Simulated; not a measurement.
# k/cubic_perovskite: the band gap up the ladder of functionals

The task here is to estimate one member of a computed series from the others.

Program: an electronic-structure code. PAW datasets, plane waves. The calculation is spin-unpolarised, and the structure need not be a phase that has been made.

### Starting point

The cell was relaxed beforehand with r2SCAN.

The symmetry is P4/mmm (No. 123, tetragonal); a = 3.892 Å, c = 7.795 Å in the conventional setting, 11.81 Å³ an atom. Pb has 12 O at 2.75–2.82 Å; Ti has 6 O at 1.91–1.99 Å; O has 2 Ti at 1.95 Å and 2 Ca at 2.69 Å and 2 Pb at 2.82 Å; O has 2 Ti at 1.99 Å and 4 Pb at 2.75 Å; Ca has 12 O at 2.69–2.75 Å.

The structure in full:

```
CELL_PARAMETERS angstrom
3.89175 0.00000 0.00000
0.00000 3.89175 0.00000
0.00000 0.00000 7.79465
ATOMIC_POSITIONS crystal
Pb 0.00000 0.00000 0.00000
Ti 0.50000 0.50000 0.25542
O 0.00000 0.50000 0.26115
O 0.50000 0.00000 0.26115
O 0.50000 0.50000 0.00000
Ca 0.00000 0.00000 0.50000
Ti 0.50000 0.50000 0.74458
O 0.00000 0.50000 0.73885
O 0.50000 0.00000 0.73885
O 0.50000 0.50000 0.50000
```

The first run:

The input, input.yaml:

```yaml
crystal:
  lattice:
    - [3.891750553, 0.0, 0.0]
    - [0.0, 3.891750553, 0.0]
    - [0.0, 0.0, 7.7946491172]
  atoms:
    - { symbol: Pb, position: [0.0, 0.0, 0.0] }
    - { symbol: Ti, position: [0.5, 0.5, 0.2554227682] }
    - { symbol: O, position: [0.0, 0.5, 0.2611547443] }
    - { symbol: O, position: [0.5, 0.0, 0.2611547443] }
    - { symbol: O, position: [0.5, 0.5, 0.0] }
    - { symbol: Ca, position: [0.0, 0.0, 0.5] }
    - { symbol: Ti, position: [0.5, 0.5, 0.7445772318] }
    - { symbol: O, position: [0.0, 0.5, 0.7388452557] }
    - { symbol: O, position: [0.5, 0.0, 0.7388452557] }
    - { symbol: O, position: [0.5, 0.5, 0.5] }
kpoints:
  mp_grid: { grid: [6, 6, 4] }
  band_path:
    path:
      - [[0.0, 0.0, 0.0], [-4.353838131397e-51, 0.5, 0.0], [0.5, 0.5, 0.0], [0.0, 0.0, 0.0], [0.0, 0.0, 0.5], [-4.353838131397e-51, 0.5, 0.5], [0.5, 0.5, 0.5], [0.0, 0.0, 0.5]]
      - [[-4.353838131397e-51, 0.5, 0.0], [-4.353838131397e-51, 0.5, 0.5]]
      - [[0.5, 0.5, 0.0], [0.5, 0.5, 0.5]]
    npoints: 10
hamiltonian:
  xc: pbe
scf:
  occupations: { method: fermi_dirac, width: 0.02 }
  n_extra_bands: 6
output:
  forces: true
  stress: true
  eigenvalues: true
```

The run is started by

```
$ dft run input.yaml --threads 4 --pin off --max-ram 6451MiB --backend cpu --events-out ev --progress --plain --runs-dir out
```

Among the steps run: Band structure with PBE; r2SCAN at the same geometry; Single point with HSE06; PBE+SOC at the same geometry; Single point with PBE0.

One table of the session follows, with a row left open; its other results are not shown here.

```
  level  gap (eV)
    PBE         ?
 r2SCAN      2.33
  HSE06      3.29
PBE+SOC      1.95
   PBE0      4.01
```

Q: Estimate the row for PBE from the others.

**Answer.** gap (eV): 1.96. In the column «gap (eV)» it lies between PBE+SOC (1.95) and r2SCAN (2.33).

Meshes: PBE 6×6×4, r2SCAN 6×6×4, HSE06 4×4×2, PBE+SOC 6×6×4, PBE0 4×4×2

PBE+SOC gives the least gap, 1.95 eV, and PBE0 the largest, 4.01 eV. PBE reaches 59 % of the HSE06 value, and r2SCAN 71 %. PBE0 lies 0.72 eV above HSE06, which differs from it by screening the long-range exchange.

Limits of these values: Warnings in the runs' records: stress scf threshold loose, stress exchange threshold loose.

Time and hardware: 5 timed runs behind this (inputs of 10 atoms) took 8.2 to 78 s of wall time each (median 58 s), on 4 threads of Arm Neoverse V1. Of these: PBE band structure, 8.2 s; r2SCAN single point, 10 s; PBE0 single point, 66 s; HSE06 single point, 78 s. Each time covers all that its run computed. The hosts were shared, so the times are rough. The program was a development build.
